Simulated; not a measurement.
The cell is built from the rocksalt type as a first guess.

MnSe: DFT, PBE, PAW with the program's default frozen-core files, scalar-relativistic.

The relaxation starts from this cell:

```
CELL_PARAMETERS angstrom
0.00000 2.42130 2.42130
2.42130 0.00000 2.42130
2.42130 2.42130 0.00000
ATOMIC_POSITIONS crystal
Mn 0.00000 0.00000 0.00000
Se 0.50000 0.50000 0.50000
```

Output:

```
Engine: dft
Pseudopotentials: kind: paw
Pseudopotential: Mn, paw, valence charge 15, recommended cutoff 420 eV (normal)
Pseudopotential: Se, paw, valence charge 16, recommended cutoff 420 eV (normal)
Functional definition: PBE
  parameter kappa = 0.804
  parameter beta = 0.06672455060314922
  exchange = pbe_x(kappa = kappa, mu = beta*pi^2/3)
  correlation = pbe_c(beta = beta)
Crystal: 2 atoms, lattice volume = 28.391 Å³
Basis set: ecut = 420 eV, 537 PW (Γ), exchange–correlation on 48×48×48 points (8 copies of the dense FFT grid, shifted against one another)
Bands: 22, of which v1, the nominal top of the filled ones, is band 16 counted from 1 (15 counted from 0)
Symmetry: 48 space group operations
Space group: Fm-3m (ITA 225), of the structure as read, at distance tolerance 3.1e-5 Å
Magnetic group: BNS 225.116 (UNI 1618), of the structure as read, at distance tolerance 3.1e-5 Å
k-points: 120 of 3375
Non-local potential: Mn, projectors of the file, l = 0: 3, l = 1: 2, l = 2: 3, l = 3: 1
Non-local potential: Se, projectors of the file, l = 0: 2, l = 1: 2, l = 2: 3, l = 3: 1
PAW form: soft (Blöchl's): semilocal exchange-correlation on the pseudo side does not see the compensation charge
PAW one-centre angular grid: Mn, 590 points (default); XC on 64 Gauss nodes
PAW one-centre angular grid: Se, 590 points (default); XC on 64 Gauss nodes
Initial density: superposition of atomic densities (chi_scale 0.1, normalization cell, long waves kept (reshape's long-wave potential 0.00 eV rms))
Starting moments: Σ|m| = 4 μB on 1 of 2 sites
Initial wavefunctions: pseudopotential atomic-orbital guess
Functional: x = pbe(κ = 0.804, μ = 0.2195149727645171), c = pbe(β = 0.06672455060314922)
SCF iter   1: F=—  HF=-9367.079502 eV  |F-HF|=—  |Δ(HF+E_count)|=         —  Δρ=7.98e-2 (↑7.98e-2 ↓6.55e-2)  dr2=6.02e0  dr2_m=2.78e-2  M=3.779 μB ∫|m|=3.798 μB  β_m=0.30  ethr=3.10e-3  ⟨swp⟩=4.8  Hψ=22332  notcnv=0
Mixer restart at iter 1: flushing history
preconditioner: auto → Kerker (q_TF=auto, 2.769 Å⁻¹)  [metal: Δε(μ)=0.032 eV  Ē_g=11.076 eV  σ=0.050 eV  W_gap=0.16  n_scr=14 (ndim 8)  ℏωp=25.1 eV  f_vac=0.000  D(μ)=1.28/eV (n_scr^D=14)]
spin=Collinear: Kerker preconditioning applied to the charge; magnetization (m = ρ↑ − ρ↓) channel mixes plain (no charge-response kernel on spin).
SCF iter   2: F=—  HF=-9367.519040 eV  |F-HF|=—  |Δ(HF+E_count)|=   4.40e-1  Δρ=4.14e-2 (↑3.30e-2 ↓4.14e-2)  dr2=1.97e0  dr2_m=1.19e-2  M=3.739 μB ∫|m|=3.758 μB  β_m=0.43  ethr=3.10e-3  ⟨swp⟩=3.1  Hψ=11766  notcnv=0  defer=145
SCF iter   3: F=—  HF=-9367.832700 eV  |F-HF|=—  |Δ(HF+E_count)|=   3.14e-1  Δρ=2.29e-2 (↑1.54e-2 ↓2.29e-2)  dr2=3.72e-1  dr2_m=4.10e-2  M=3.641 μB ∫|m|=3.663 μB  β_m=0.72  ethr=3.10e-3  ⟨swp⟩=2.7  Hψ=9171  notcnv=0  defer=147
SCF iter   4: F=—  HF=-9367.748272 eV  |F-HF|=—  |Δ(HF+E_count)|=   8.44e-2  Δρ=1.91e-2 (↑1.91e-2 ↓6.08e-3)  dr2=1.20e-1  dr2_m=1.27e-2  M=3.457 μB ∫|m|=3.485 μB  β_m=0.86  ethr=1.20e-3  ⟨swp⟩=3.2  Hψ=11118  notcnv=0  defer=157
SCF iter   5: F=—  HF=-9367.783346 eV  |F-HF|=—  |Δ(HF+E_count)|=         —  Δρ=3.67e-3 (↑3.67e-3 ↓3.67e-3)  dr2=1.05e-3  dr2_m=3.27e-3  M=3.427 μB ∫|m|=3.456 μB  β_m=0.86  ethr=3.87e-4  ⟨swp⟩=2.8  Hψ=9577  notcnv=0  defer=156
Mixer restart at iter 5: flushing history
SCF iter   6: F=—  HF=-9367.782909 eV  |F-HF|=—  |Δ(HF+E_count)|=   4.37e-4  Δρ=1.23e-3 (↑1.15e-3 ↓1.23e-3)  dr2=1.97e-4  dr2_m=3.24e-4  M=3.418 μB ∫|m|=3.447 μB  β_m=0.93  ethr=3.38e-6  ⟨swp⟩=2.0  Hψ=10005  notcnv=0  defer=153
SCF iter   7: F=—  HF=-9367.782960 eV  |F-HF|=—  |Δ(HF+E_count)|=   5.04e-5  Δρ=4.77e-4 (↑4.77e-4 ↓3.53e-4)  dr2=5.86e-5  dr2_m=2.97e-5  M=3.414 μB ∫|m|=3.443 μB  β_m=0.77  ethr=6.36e-7  ⟨swp⟩=2.7  Hψ=8644  notcnv=0  defer=153
SCF iter   8: F=—  HF=-9367.782813 eV  |F-HF|=—  |Δ(HF+E_count)|=   1.47e-4  Δρ=1.56e-4 (↑8.39e-5 ↓1.56e-4)  dr2=8.12e-6  dr2_m=1.02e-6  M=3.414 μB ∫|m|=3.443 μB  β_m=0.89  ethr=1.89e-7  ⟨swp⟩=2.7  Hψ=8643  notcnv=0  defer=153
SCF iter   9: F=—  HF=-9367.782818 eV  |F-HF|=—  |Δ(HF+E_count)|=   5.40e-6  Δρ=9.33e-5 (↑9.33e-5 ↓2.98e-5)  dr2=2.35e-6  dr2_m=4.39e-7  M=3.415 μB ∫|m|=3.444 μB  β_m=0.80  ethr=2.62e-8  ⟨swp⟩=2.0  Hψ=8238  notcnv=0  defer=153
SCF iter  10: F=—  HF=-9367.782818 eV  |F-HF|=—  |Δ(HF+E_count)|=   7.40e-7  Δρ=4.24e-5 (↑4.24e-5 ↓2.83e-5)  dr2=2.62e-7  dr2_m=2.50e-7  M=3.415 μB ∫|m|=3.444 μB  β_m=0.80  ethr=7.59e-9  ⟨swp⟩=2.0  Hψ=8243  notcnv=0  defer=153
SCF iter  11: F=—  HF=-9367.782818 eV  |F-HF|=—  |Δ(HF+E_count)|=   1.30e-7  Δρ=1.43e-5 (↑7.79e-6 ↓1.43e-5)  dr2=1.15e-7  dr2_m=4.95e-9  M=3.415 μB ∫|m|=3.444 μB  β_m=0.90  ethr=8.46e-10  ⟨swp⟩=2.0  Hψ=9019  notcnv=0  defer=153
SCF iter  12: F=—  HF=-9367.782818 eV  |F-HF|=—  |Δ(HF+E_count)|=   2.19e-8  Δρ=3.44e-6 (↑2.03e-6 ↓3.44e-6)  dr2=2.58e-9  dr2_m=1.46e-9  M=3.415 μB ∫|m|=3.444 μB  β_m=0.95  ethr=3.70e-10  ⟨swp⟩=1.9  Hψ=6419  notcnv=0  defer=153
SCF iter  13: F=-9367.782818 eV  HF=-9367.782818 eV  |F-HF|=1.09e-11  |Δ(HF+E_count)|=   1.73e-9  Δρ=3.88e-7 (↑3.36e-7 ↓3.88e-7)  dr2=4.04e-11  dr2_m=2.05e-11  M=3.415 μB ∫|m|=3.444 μB  ethr=8.31e-12  ⟨swp⟩=2.0  Hψ=14343  notcnv=0
SCF 1 converged in 13 iterations: F = -9367.782818 eV  dr2 = 4.04e-11
  greatest PAW one-centre occupation: 1.003 electrons in one spin orbital (limit 2), on the Mn atom at site 0 (counted from 0), in its partial waves of l = 1
relax step   1: F+E_penalty+E_count = -9367.78281779 eV  Δ(F+E_penalty+E_count) = +0.000e0 eV  max|allowed force component| = 5.469e-29 eV/Å  Δτ_max = 0.0000 Å  P = +30.153 GPa  Ω = 28.391 Å³  (13 SCF iters, dr2 threshold 1.00e-7 eV, accepted)
Crystal: 2 atoms, lattice volume = 32.857 Å³
Basis set: ecut = 420 eV, 645 PW (Γ), exchange–correlation on 48×48×48 points (8 copies of the dense FFT grid, shifted against one another)
Initial density: handed on by an earlier stage of this run
Starting moments: Σ|m| = 4 μB on 1 of 2 sites; this step starts from the density that it was given
Initial wavefunctions: those handed on with the density
iter 1 solved again at ethr=2.73e-4 eV; its pass at ethr=3.10e-3 eV (dr2=8.47e-2 eV) is discarded
SCF iter   1: F=—  HF=-9368.279561 eV  |F-HF|=—  |Δ(HF+E_count)|=         —  Δρ=3.45e-2 (↑2.96e-2 ↓3.45e-2)  dr2=8.58e-2  dr2_m=2.98e-1  M=3.935 μB ∫|m|=3.954 μB  β_m=0.30  ethr=2.73e-4  ⟨swp⟩=1.4  Hψ=35127  notcnv=0
preconditioner: auto → Kerker (q_TF=auto, 2.702 Å⁻¹)  [metal: Δε(μ)=0.018 eV  Ē_g=10.278 eV  σ=0.050 eV  W_gap=0.09  n_scr=14 (ndim 8)  ℏωp=23.4 eV  f_vac=0.000  D(μ)=1.31/eV (n_scr^D=14)]
spin=Collinear: Kerker preconditioning applied to the charge; magnetization (m = ρ↑ − ρ↓) channel mixes plain (no charge-response kernel on spin).
SCF iter   2: F=—  HF=-9368.319353 eV  |F-HF|=—  |Δ(HF+E_count)|=   3.98e-2  Δρ=2.66e-2 (↑2.34e-2 ↓2.66e-2)  dr2=6.08e-2  dr2_m=1.80e-1  M=3.967 μB ∫|m|=3.984 μB  β_m=0.60  ethr=2.73e-4  ⟨swp⟩=2.1  Hψ=6917  notcnv=0
SCF iter   3: F=—  HF=-9368.352653 eV  |F-HF|=—  |Δ(HF+E_count)|=   3.33e-2  Δρ=2.53e-3 (↑2.53e-3 ↓2.13e-3)  dr2=1.10e-2  dr2_m=6.32e-5  M=4.055 μB ∫|m|=4.067 μB  β_m=0.61  ethr=1.96e-4  ⟨swp⟩=3.0  Hψ=9501  notcnv=0
SCF iter   4: F=—  HF=-9368.348709 eV  |F-HF|=—  |Δ(HF+E_count)|=   3.94e-3  Δρ=1.48e-3 (↑1.48e-3 ↓1.40e-3)  dr2=1.50e-3  dr2_m=6.15e-5  M=4.057 μB ∫|m|=4.069 μB  β_m=0.70  ethr=3.56e-5  ⟨swp⟩=2.3  Hψ=11517  notcnv=0  defer=54
SCF iter   5: F=—  HF=-9368.349762 eV  |F-HF|=—  |Δ(HF+E_count)|=   1.05e-3  Δρ=1.14e-3 (↑7.21e-4 ↓1.14e-3)  dr2=4.76e-4  dr2_m=4.83e-5  M=4.046 μB ∫|m|=4.059 μB  β_m=0.85  ethr=4.82e-6  ⟨swp⟩=2.2  Hψ=8526  notcnv=0  defer=57
SCF iter   6: F=—  HF=-9368.350094 eV  |F-HF|=—  |Δ(HF+E_count)|=   3.31e-4  Δρ=1.84e-4 (↑1.21e-4 ↓1.84e-4)  dr2=3.63e-5  dr2_m=1.25e-6  M=4.040 μB ∫|m|=4.053 μB  β_m=0.88  ethr=1.54e-6  ⟨swp⟩=2.0  Hψ=8986  notcnv=0  defer=58
SCF iter   7: F=—  HF=-9368.350097 eV  |F-HF|=—  |Δ(HF+E_count)|=   3.20e-6  Δρ=7.65e-5 (↑4.97e-5 ↓7.65e-5)  dr2=5.84e-6  dr2_m=1.97e-7  M=4.040 μB ∫|m|=4.052 μB  β_m=0.80  ethr=1.17e-7  ⟨swp⟩=2.0  Hψ=8171  notcnv=0  defer=58
[...]
SCF iter   7: F=-9368.544171 eV  HF=-9368.544171 eV  |F-HF|=4.37e-10  |Δ(HF+E_count)|=   7.80e-9  Δρ=9.67e-7 (↑9.67e-7 ↓8.27e-7)  dr2=1.15e-10  dr2_m=2.62e-10  M=4.570 μB ∫|m|=4.574 μB  ethr=3.99e-11  ⟨swp⟩=2.3  Hψ=19257  notcnv=0
SCF 5 converged in 7 iterations: F = -9368.544171 eV  dr2 = 1.15e-10
relax step   5: F+E_penalty+E_count = -9368.54417104 eV  Δ(F+E_penalty+E_count) = -5.040e-4 eV  max|allowed force component| = 7.231e-30 eV/Å  Δτ_max = 0.0000 Å  P = -0.032 GPa  Ω = 38.442 Å³  energy of the carried Pulay correction = -2.471e-3 eV  (7 SCF iters, dr2 threshold 2.00e-7 eV, accepted)
Basis set: ecut = 420 eV, 749 PW (Γ), exchange–correlation on 54×54×54 points (8 copies of the dense FFT grid, shifted against one another)
Initial wavefunctions: pseudopotential atomic-orbital guess (no wavefunctions were taken with the density)
iter 1 solved again at ethr=5.62e-7 eV; its pass at ethr=3.10e-3 eV (dr2=1.74e-4 eV) is discarded
SCF iter   1: F=—  HF=-9368.551953 eV  |F-HF|=—  |Δ(HF+E_count)|=         —  Δρ=9.84e-4 (↑8.55e-4 ↓9.84e-4)  dr2=1.65e-4  dr2_m=2.34e-5  M=4.574 μB ∫|m|=4.578 μB  β_m=0.65  ethr=5.62e-7  ⟨swp⟩=2.4  Hψ=34069  notcnv=0
preconditioner: auto → none  [metal: Δε(μ)=0.019 eV  Ē_g=9.505 eV  σ=0.050 eV  W_gap=0.10  n_scr=8 (ndim 8)  ℏωp=21.6 eV  f_vac=0.000  D(μ)=0.96/eV (n_scr^D=8)]
SCF iter   2: F=—  HF=-9368.556025 eV  |F-HF|=—  |Δ(HF+E_count)|=   4.07e-3  Δρ=3.19e-4 (↑3.19e-4 ↓3.15e-4)  dr2=3.75e-5  dr2_m=1.68e-6  M=4.571 μB ∫|m|=4.576 μB  β_m=0.55  ethr=5.31e-7  ⟨swp⟩=2.0  Hψ=8408  notcnv=0
SCF iter   3: F=—  HF=-9368.556578 eV  |F-HF|=—  |Δ(HF+E_count)|=   5.53e-4  Δρ=2.24e-4 (↑2.24e-4 ↓1.10e-4)  dr2=1.13e-5  dr2_m=3.30e-6  M=4.571 μB ∫|m|=4.575 μB  β_m=0.52  ethr=1.21e-7  ⟨swp⟩=2.0  Hψ=8971  notcnv=0
SCF iter   4: F=—  HF=-9368.556632 eV  |F-HF|=—  |Δ(HF+E_count)|=   5.37e-5  Δρ=8.40e-5 (↑3.61e-5 ↓8.40e-5)  dr2=3.12e-6  dr2_m=7.51e-7  M=4.571 μB ∫|m|=4.575 μB  β_m=0.59  ethr=3.63e-8  ⟨swp⟩=2.3  Hψ=9048  notcnv=0
SCF iter   5: F=—  HF=-9368.556648 eV  |F-HF|=—  |Δ(HF+E_count)|=   1.61e-5  Δρ=6.26e-5 (↑6.21e-5 ↓6.26e-5)  dr2=7.06e-7  dr2_m=1.23e-6  M=4.570 μB ∫|m|=4.574 μB  β_m=0.79  ethr=1.01e-8  ⟨swp⟩=2.0  Hψ=8178  notcnv=0
SCF iter   6: F=—  HF=-9368.556656 eV  |F-HF|=—  |Δ(HF+E_count)|=   7.88e-6  Δρ=2.88e-5 (↑2.88e-5 ↓4.66e-6)  dr2=2.00e-7  dr2_m=7.89e-8  M=4.569 μB ∫|m|=4.574 μB  β_m=0.83  ethr=2.28e-9  ⟨swp⟩=2.0  Hψ=9076  notcnv=0
SCF iter   7: F=—  HF=-9368.556656 eV  |F-HF|=—  |Δ(HF+E_count)|=   1.25e-7  Δρ=4.55e-6 (↑3.05e-6 ↓4.55e-6)  dr2=2.34e-8  dr2_m=4.50e-10  M=4.569 μB ∫|m|=4.574 μB  β_m=0.76  ethr=6.46e-10  ⟨swp⟩=2.5  Hψ=8745  notcnv=0
SCF iter   8: F=—  HF=-9368.556656 eV  |F-HF|=—  |Δ(HF+E_count)|=   3.04e-8  Δρ=2.78e-7 (↑2.78e-7 ↓1.96e-7)  dr2=2.57e-11  dr2_m=9.30e-12  M=4.569 μB ∫|m|=4.574 μB  β_m=0.88  ethr=7.56e-11  ⟨swp⟩=2.0  Hψ=8293  notcnv=0
SCF iter   9: F=—  HF=-9368.556656 eV  |F-HF|=—  |Δ(HF+E_count)|=   1.13e-7  Δρ=8.34e-8 (↑4.44e-8 ↓8.34e-8)  dr2=4.68e-12  dr2_m=7.06e-13  M=4.569 μB ∫|m|=4.574 μB  β_m=0.94  ethr=1.00e-12  ⟨swp⟩=2.0  Hψ=7682  notcnv=0
SCF iter  10: F=-9368.556656 eV  HF=-9368.556656 eV  |F-HF|=0.00e0  |Δ(HF+E_count)|=  1.46e-11  Δρ=1.02e-8 (↑5.17e-9 ↓1.02e-8)  dr2=3.78e-14  dr2_m=1.42e-14  M=4.569 μB ∫|m|=4.574 μB  ethr=1.00e-12  ⟨swp⟩=3.8  Hψ=21092  notcnv=0
SCF 6 converged in 10 iterations: F = -9368.556656 eV  dr2 = 3.78e-14
relax step   6: F+E_penalty+E_count = -9368.55665593 eV  Δ(F+E_penalty+E_count) = -1.248e-2 eV  max|allowed force component| = 4.339e-30 eV/Å  Δτ_max = 0.0000 Å  P = +0.664 GPa  Ω = 38.442 Å³  stress off target by 6.64e-1 GPa  SCF on the basis re-selected at this cell (its energy is not comparable with the rows above)  (10 SCF iters)
basis re-selected at this cell: Δ(F+E_penalty+E_count) = -1.248e-2 eV, ΔP = +0.697 GPa vs the last step (what re-selecting the basis moved, of the pressure what is left beyond the Pulay correction that the steps carried, after the strain that the cell walked since its last selection, with what the two solves' SCF thresholds leave and, on support functions, any second-order correction that the steps lacked; it is no measure of the basis error at this ecutwfc). The dense FFT grid was sized anew with the basis: this SCF ran on 27×27×27 points, the steps before it on 24×24×24, so part of this shift can come from that change (see relax.cell in the input reference). This SCF's stress stands 6.64e-1 GPa from its target on what of the cell is left free (relax.cell.stress_tol is 5.00e-2 GPa) and its largest allowed force component is 4.34e-30 eV/Å (relax.f_tol is 5.00e-3 eV/Å): not within both, so this SCF does not close the relaxation
Crystal: 2 atoms, lattice volume = 38.843 Å³
iter 1 solved again at ethr=9.30e-7 eV; its pass at ethr=3.10e-3 eV (dr2=2.88e-4 eV) is discarded
SCF iter   1: F=—  HF=-9368.557283 eV  |F-HF|=—  |Δ(HF+E_count)|=         —  Δρ=9.39e-4 (↑8.06e-4 ↓9.39e-4)  dr2=3.12e-4  dr2_m=2.28e-4  M=4.592 μB ∫|m|=4.596 μB  β_m=0.65  ethr=9.30e-7  ⟨swp⟩=2.0  Hψ=27752  notcnv=0
preconditioner: auto → none  [metal: Δε(μ)=0.018 eV  Ē_g=9.461 eV  σ=0.050 eV  W_gap=0.09  n_scr=8 (ndim 8)  ℏωp=21.5 eV  f_vac=0.000  D(μ)=0.98/eV (n_scr^D=8)]
SCF iter   2: F=—  HF=-9368.557495 eV  |F-HF|=—  |Δ(HF+E_count)|=   2.12e-4  Δρ=7.19e-4 (↑7.19e-4 ↓2.99e-4)  dr2=6.95e-5  dr2_m=8.28e-5  M=4.592 μB ∫|m|=4.597 μB  β_m=0.55  ethr=9.30e-7  ⟨swp⟩=2.0  Hψ=7090  notcnv=0
SCF iter   3: F=—  HF=-9368.557455 eV  |F-HF|=—  |Δ(HF+E_count)|=   4.00e-5  Δρ=3.33e-4 (↑8.68e-5 ↓3.33e-4)  dr2=4.91e-5  dr2_m=1.15e-5  M=4.593 μB ∫|m|=4.598 μB  β_m=0.54  ethr=2.24e-7  ⟨swp⟩=2.0  Hψ=9097  notcnv=0
SCF iter   4: F=—  HF=-9368.557501 eV  |F-HF|=—  |Δ(HF+E_count)|=   4.53e-5  Δρ=1.17e-4 (↑1.17e-4 ↓9.99e-5)  dr2=3.35e-7  dr2_m=4.08e-6  M=4.595 μB ∫|m|=4.599 μB  β_m=0.59  ethr=1.58e-7  ⟨swp⟩=2.2  Hψ=8446  notcnv=0
SCF iter   5: F=—  HF=-9368.557510 eV  |F-HF|=—  |Δ(HF+E_count)|=   9.90e-6  Δρ=3.59e-5 (↑1.55e-5 ↓3.59e-5)  dr2=4.97e-7  dr2_m=1.13e-7  M=4.595 μB ∫|m|=4.600 μB  β_m=0.71  ethr=1.08e-9  ⟨swp⟩=2.0  Hψ=9044  notcnv=0
SCF iter   6: F=—  HF=-9368.557512 eV  |F-HF|=—  |Δ(HF+E_count)|=   1.63e-6  Δρ=1.45e-5 (↑4.89e-6 ↓1.45e-5)  dr2=8.99e-8  dr2_m=2.18e-8  M=4.596 μB ∫|m|=4.600 μB  β_m=0.82  ethr=1.08e-9  ⟨swp⟩=2.0  Hψ=8247  notcnv=0
SCF iter   7: F=-9368.557512 eV  HF=-9368.557512 eV  |F-HF|=1.35e-8  |Δ(HF+E_count)|=   2.06e-7  Δρ=5.35e-6 (↑2.09e-6 ↓5.35e-6)  dr2=1.61e-8  dr2_m=3.23e-9  M=4.596 μB ∫|m|=4.600 μB  ethr=2.90e-10  ⟨swp⟩=2.1  Hψ=18244  notcnv=0
SCF 7 converged in 7 iterations: F = -9368.557512 eV  dr2 = 1.61e-8
relax step   7: F+E_penalty+E_count = -9368.55751223 eV  Δ(F+E_penalty+E_count) = -8.563e-4 eV  max|allowed force component| = 1.630e-29 eV/Å  Δτ_max = 0.0000 Å  P = +0.109 GPa  Ω = 38.843 Å³  energy of the carried Pulay correction = -1.008e-4 eV  (7 SCF iters, dr2 threshold 2.00e-7 eV, accepted)
Crystal: 2 atoms, lattice volume = 38.916 Å³
iter 1 solved again at ethr=3.21e-8 eV; its pass at ethr=3.10e-3 eV (dr2=9.94e-6 eV) is discarded
SCF iter   1: F=—  HF=-9368.557514 eV  |F-HF|=—  |Δ(HF+E_count)|=         —  Δρ=1.70e-4 (↑1.47e-4 ↓1.70e-4)  dr2=1.02e-5  dr2_m=7.55e-6  M=4.600 μB ∫|m|=4.604 μB  β_m=0.65  ethr=3.21e-8  ⟨swp⟩=2.0  Hψ=27000  notcnv=0
preconditioner: auto → none  [metal: Δε(μ)=0.025 eV  Ē_g=9.448 eV  σ=0.050 eV  W_gap=0.13  n_scr=8 (ndim 8)  ℏωp=21.5 eV  f_vac=0.000  D(μ)=0.99/eV (n_scr^D=8)]
SCF iter   2: F=—  HF=-9368.557520 eV  |F-HF|=—  |Δ(HF+E_count)|=   6.35e-6  Δρ=1.27e-4 (↑1.27e-4 ↓5.42e-5)  dr2=2.14e-6  dr2_m=2.64e-6  M=4.600 μB ∫|m|=4.604 μB  β_m=0.55  ethr=3.21e-8  ⟨swp⟩=2.0  Hψ=6877  notcnv=0
SCF iter   3: F=—  HF=-9368.557519 eV  |F-HF|=—  |Δ(HF+E_count)|=   1.22e-6  Δρ=5.91e-5 (↑1.55e-5 ↓5.91e-5)  dr2=1.53e-6  dr2_m=3.63e-7  M=4.600 μB ∫|m|=4.605 μB  β_m=0.54  ethr=6.90e-9  ⟨swp⟩=2.0  Hψ=9092  notcnv=0
SCF iter   4: F=—  HF=-9368.557520 eV  |F-HF|=—  |Δ(HF+E_count)|=   1.38e-6  Δρ=2.15e-5 (↑2.15e-5 ↓1.75e-5)  dr2=1.02e-8  dr2_m=1.33e-7  M=4.600 μB ∫|m|=4.605 μB  β_m=0.58  ethr=4.95e-9  ⟨swp⟩=2.1  Hψ=8255  notcnv=0
SCF iter   5: F=—  HF=-9368.557521 eV  |F-HF|=—  |Δ(HF+E_count)|=   2.92e-7  Δρ=6.36e-6 (↑2.69e-6 ↓6.36e-6)  dr2=1.48e-8  dr2_m=3.63e-9  M=4.601 μB ∫|m|=4.605 μB  β_m=0.70  ethr=3.28e-11  ⟨swp⟩=2.0  Hψ=9103  notcnv=0
SCF iter   6: F=-9368.557521 eV  HF=-9368.557521 eV  |F-HF|=2.10e-8  |Δ(HF+E_count)|=   6.08e-8  Δρ=6.77e-6 (↑1.34e-6 ↓6.77e-6)  dr2=2.67e-8  dr2_m=3.40e-9  M=4.601 μB ∫|m|=4.605 μB  ethr=3.28e-11  ⟨swp⟩=2.2  Hψ=17642  notcnv=0
SCF 8 converged in 6 iterations: F = -9368.557521 eV  dr2 = 2.67e-8
relax step   8: F+E_penalty+E_count = -9368.55752082 eV  Δ(F+E_penalty+E_count) = -8.596e-6 eV  max|allowed force component| = 3.813e-30 eV/Å  Δτ_max = 0.0000 Å  P = +0.012 GPa  Ω = 38.916 Å³  energy of the carried Pulay correction = -1.199e-4 eV  (6 SCF iters, dr2 threshold 2.99e-8 eV, accepted)
iter 1 solved again at ethr=1.01e-8 eV; its pass at ethr=3.10e-3 eV (dr2=3.12e-6 eV) is discarded
SCF iter   1: F=—  HF=-9368.556986 eV  |F-HF|=—  |Δ(HF+E_count)|=         —  Δρ=1.97e-4 (↑1.97e-4 ↓1.97e-4)  dr2=1.31e-6  dr2_m=3.94e-8  M=4.601 μB ∫|m|=4.605 μB  β_m=0.65  ethr=1.01e-8  ⟨swp⟩=3.0  Hψ=38465  notcnv=0
SCF iter   2: F=—  HF=-9368.557557 eV  |F-HF|=—  |Δ(HF+E_count)|=   5.71e-4  Δρ=6.89e-5 (↑6.88e-5 ↓6.89e-5)  dr2=1.71e-7  dr2_m=2.68e-9  M=4.601 μB ∫|m|=4.605 μB  β_m=0.61  ethr=4.23e-9  ⟨swp⟩=2.0  Hψ=6443  notcnv=0
SCF iter   3: F=—  HF=-9368.557635 eV  |F-HF|=—  |Δ(HF+E_count)|=   7.83e-5  Δρ=1.12e-5 (↑1.12e-5 ↓9.25e-6)  dr2=9.02e-9  dr2_m=6.02e-9  M=4.601 μB ∫|m|=4.605 μB  β_m=0.56  ethr=5.50e-10  ⟨swp⟩=2.0  Hψ=7710  notcnv=0
SCF iter   4: F=—  HF=-9368.557637 eV  |F-HF|=—  |Δ(HF+E_count)|=   1.32e-6  Δρ=2.88e-6 (↑1.76e-6 ↓2.88e-6)  dr2=2.84e-9  dr2_m=7.07e-10  M=4.601 μB ∫|m|=4.605 μB  β_m=0.74  ethr=2.91e-11  ⟨swp⟩=2.0  Hψ=8952  notcnv=0
SCF iter   5: F=—  HF=-9368.557637 eV  |F-HF|=—  |Δ(HF+E_count)|=   4.57e-8  Δρ=2.25e-6 (↑2.25e-6 ↓1.12e-6)  dr2=4.02e-10  dr2_m=8.89e-10  M=4.601 μB ∫|m|=4.605 μB  β_m=0.83  ethr=9.16e-12  ⟨swp⟩=2.0  Hψ=8238  notcnv=0
SCF iter   6: F=—  HF=-9368.557638 eV  |F-HF|=—  |Δ(HF+E_count)|=   1.05e-6  Δρ=8.69e-7 (↑6.99e-7 ↓8.69e-7)  dr2=2.86e-10  dr2_m=1.83e-10  M=4.601 μB ∫|m|=4.605 μB  β_m=0.81  ethr=1.30e-12  ⟨swp⟩=2.0  Hψ=8614  notcnv=0
SCF iter   7: F=—  HF=-9368.557638 eV  |F-HF|=—  |Δ(HF+E_count)|=  5.86e-10  Δρ=2.99e-7 (↑2.99e-7 ↓1.71e-7)  dr2=1.08e-11  dr2_m=1.64e-11  M=4.601 μB ∫|m|=4.605 μB  β_m=0.80  ethr=1.00e-12  ⟨swp⟩=2.0  Hψ=8458  notcnv=0
SCF iter   8: F=-9368.557638 eV  HF=-9368.557638 eV  |F-HF|=3.64e-12  |Δ(HF+E_count)|=  4.00e-11  Δρ=3.61e-8 (↑2.34e-8 ↓3.61e-8)  dr2=1.21e-12  dr2_m=4.53e-14  M=4.601 μB ∫|m|=4.605 μB  ethr=1.00e-12  ⟨swp⟩=4.1  Hψ=21375  notcnv=0
SCF 9 converged in 8 iterations: F = -9368.557638 eV  dr2 = 1.21e-12
relax step   9: F+E_penalty+E_count = -9368.55763777 eV  Δ(F+E_penalty+E_count) = -1.169e-4 eV  max|allowed force component| = 4.799e-30 eV/Å  Δτ_max = 0.0000 Å  P = +0.007 GPa  Ω = 38.916 Å³  stress off target by 7.40e-3 GPa  SCF on the basis re-selected at this cell (its energy is not comparable with the rows above)  (8 SCF iters)
basis re-selected at this cell: Δ(F+E_penalty+E_count) = -1.169e-4 eV, ΔP = -0.005 GPa vs the last step (what re-selecting the basis moved, of the pressure what is left beyond the Pulay correction that the steps carried, after the strain that the cell walked since its last selection, with what the two solves' SCF thresholds leave and, on support functions, any second-order correction that the steps lacked; it is no measure of the basis error at this ecutwfc). This SCF's stress stands 7.40e-3 GPa from its target on what of the cell is left free (relax.cell.stress_tol is 5.00e-2 GPa) and its largest allowed force component is 4.80e-30 eV/Å (relax.f_tol is 5.00e-3 eV/Å): within both
SCF converged after 8 iterations
Magnetization: 4.6007 μB (17.8004 up, 13.1996 down)
Absolute magnetization: 4.6011 μB (∫|ρ↑−ρ↓|, with the PAW one-centre terms)
Spin contamination: 0.0434 ħ² per cell (⟨S²⟩ above its minimum at these occupations)
Per-site moments (μB) at R_I (Å): [(4.176805175287986, 1.109486156587608), (0.09865089464896588, 1.109486156587608)]
Free energy (F): -9368.557638 eV
Harris-Foulkes:  -9368.557638 eV  (|F-HF|=3.64e-12)
Internal energy: -9368.549367 eV  (E = F + TS)
E sigma→0 (E₀):  -9368.553503 eV
Entropy (-TS):   -0.008270 eV (-4.135 meV/atom)
Fermi energy:    11.732114 eV
--- Per-component energies (eV) ---
  E_band       = -633.517813
  E_kinetic    = 418.855358
  E_local      = -4338.711521  (includes V_loc(G=0)·N_el)
  E_nonlocal   = -343.416120
  E_hartree    = 1980.406260
  E_xc         = -215.481028
  E_vxc        = -240.482928  (∫ρ·V_xc dr)
  E_paw        = -3218.457257  (= ΣΔE_a)
  E_vpaw       = -90.574565  (= ΣTr[D̂ρ^β])
  E_aug_tail   = -0.000481  (compensation charges beyond the density's cutoff)
  E_ewald      = -3651.744578
  E_smearing   = -0.008270  (= −TS)
  E_closure    = 0.000000  (closes the sum)
  Σ components = -9368.557638   (vs F -9368.557638, Δ=0.00e0)
--- Forces (eV/Å), atoms counted from 1 ---
  atom   1  Mn    -0.00000000    -0.00000000     0.00000000
  atom   2  Se     0.00000000    -0.00000000     0.00000000
  max |Σ_I F_I| component: 9.33e-30 eV/Å
--- Stress (GPa, compression-positive) ---
        0.007402      -0.000000      -0.000000
       -0.000000       0.007402       0.000000
       -0.000000       0.000000       0.007402
  P = ⅓ Tr σ = 0.0074 GPa (0.074 kbar)
--- Relaxed structure (7 steps of the walk, 7 accepted, 2 SCFs on fresh bases) ---
  F+E_penalty+E_count = -9368.55763777 eV   max|allowed force component| = 4.799e-30 eV/Å   (the final SCF, on the basis selected at the relaxed cell)
  cell:  # Å, volume = 38.9156 Å³
    - [-9.70672062886592e-34, 2.6896634099093526, 2.6896634099093526]
    - [2.6896634099093526, 6.655841744423431e-34, 2.6896634099093526]
    - [2.6896634099093526, 2.6896634099093526, 8.343422906403995e-35]
  atoms:
    - { symbol: Mn, position: [-1.908990861966736e-33, 2.4392661014019304e-33, -3.181651436610886e-34] }
    - { symbol: Se, position: [0.5, 0.5, 0.5] }
```
